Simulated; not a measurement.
**Structures of Si₃B: which is lowest?**

Plane-wave DFT with scalar-relativistic PAW potentials, cutoff 420 eV, Γ-centred meshes chosen by cell and gap, Gaussian smearing with energies taken to zero width. Every cell was relaxed (cell and atoms) in a run of its own, within the symmetry of its start. Functional: PBE.

Relaxed structures (starts from databases or built by putting these elements on another compound's sites):
A. P1, 8 atoms in the computed cell, a = 3.645 Å, b = 5.607 Å, c = 5.864 Å, α = 80.1°, β = 86.7°, γ = 84.6°; sites (symmetry × multiplicity) Si 1 × 1 + 1 × 1 + 1 × 1 + 1 × 1 + 1 × 1 + 1 × 1, B 1 × 1 + 1 × 1; start: built
B. P6_3/mmc, 8 atoms in the computed cell, a = 3.480 Å, c = 11.341 Å; sites (symmetry × multiplicity) Si -6m2 × 2 + 3m. × 4, B -6m2 × 2; start: built
C. Pm-3m, 4 atoms in the computed cell, a = 3.660 Å; sites (symmetry × multiplicity) Si 4/mm.m × 3, B m-3m × 1; start: built

Q: Rank them by energy. Could pressure change the order?

A:
| structure | group | E − E(lowest) (meV/atom) | V (Å³/atom) | gap on mesh (eV) |
| --- | --- | --- | --- | --- |
| A | P1 | 0.0 | 14.68 | 0.00 |
| B | P6_3/mmc | 278 | 14.87 | 0.00 |
| C | Pm-3m | 598 | 12.26 | 0.00 |

A is lowest, 278 meV/atom under B. C is denser by 2.42 Å³/atom, so pressure favours it: ΔE/ΔV, with ΔE in eV and 1 eV/Å³ = 160.2 GPa, gives about 40 GPa for equal enthalpy if both cells were rigid; at such pressures compression changes ΔV much, so this is a scale only. Other structures may lie lower than all of these, and vibrations aren't counted.

Time and hardware: 4 timed runs behind this (PBE cell relaxation; inputs of 4 to 8 atoms) took 7.3 s to 6.3 min of wall time each, on one thread of Arm Neoverse V1 or Intel Xeon 6975P-C (Granite Rapids). Launch command: `dft run input.yaml --threads 1 --pin off --max-ram 2560MiB --backend cpu --events-out ev --progress --plain --runs-dir out`. The hosts were shared with other jobs. The program was a development build.
